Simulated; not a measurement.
# Stability of a relaxed cell of LaIn3

Atoms and cell were relaxed at zero pressure (10.4 % in volume from the start). The relaxed cell:

```yaml
crystal:
  lattice:
    - [4.79919, 0.00000, 0.00000]
    - [0.00000, 4.79919, 0.00000]
    - [0.00000, 0.00000, 4.79919]
  atoms:
    - { symbol: In, position: [0.00000, 0.50000, 0.50000] }
    - { symbol: In, position: [0.50000, 0.00000, 0.50000] }
    - { symbol: In, position: [0.50000, 0.50000, 0.00000] }
    - { symbol: La, position: [0.00000, 0.00000, 0.00000] }
```

Space group Pm-3m (No. 221); conventional cell a = 4.799 Å, b = 4.799 Å, c = 4.799 Å, α = 90.00°, β = 90.00°, γ = 90.00°.

Method: PBE, PAW datasets, plane waves to 420 eV, 7×7×7 Γ-centred mesh, fermi-dirac occupations of width 0.100 eV. Spin: none; no U, no spin-orbit coupling.

Question: What is its formation energy?

Answer: -0.489 eV an atom at 0 K against the elements' lowest computed crystals and the free molecules of gases, with no empirical correction.

Question: Is it stable against splitting into other phases?

Answer: Among the phases that we computed and relaxed alike, the lowest mixture with other formulas is 25 % In + 75 % LaIn2 (shares of atoms). The cell lies 99 meV an atom below it, so this formula doesn't split. No lower structure of the same formula is in the table beyond the error of 20 meV, so it is stable at this level.

The start was: a known structure type with other elements put in, at an estimated volume. An invented cell need not be a known compound.

Caveats: differences under 20 meV an atom lie within the error of meshes and cutoff; the relaxation keeps the start's symmetry, so a distorted cell may lie lower.

Cost: the run behind this (4 atoms in its input) needed 16 s on 2 threads of Intel Xeon Platinum 8488C (Sapphire Rapids). Launch command: `dft run input.yaml --threads 2 --pin off --max-ram 3584MiB --backend cpu --events-out ev --progress --plain --runs-dir out`. The host was shared with other jobs. The program was a development build.
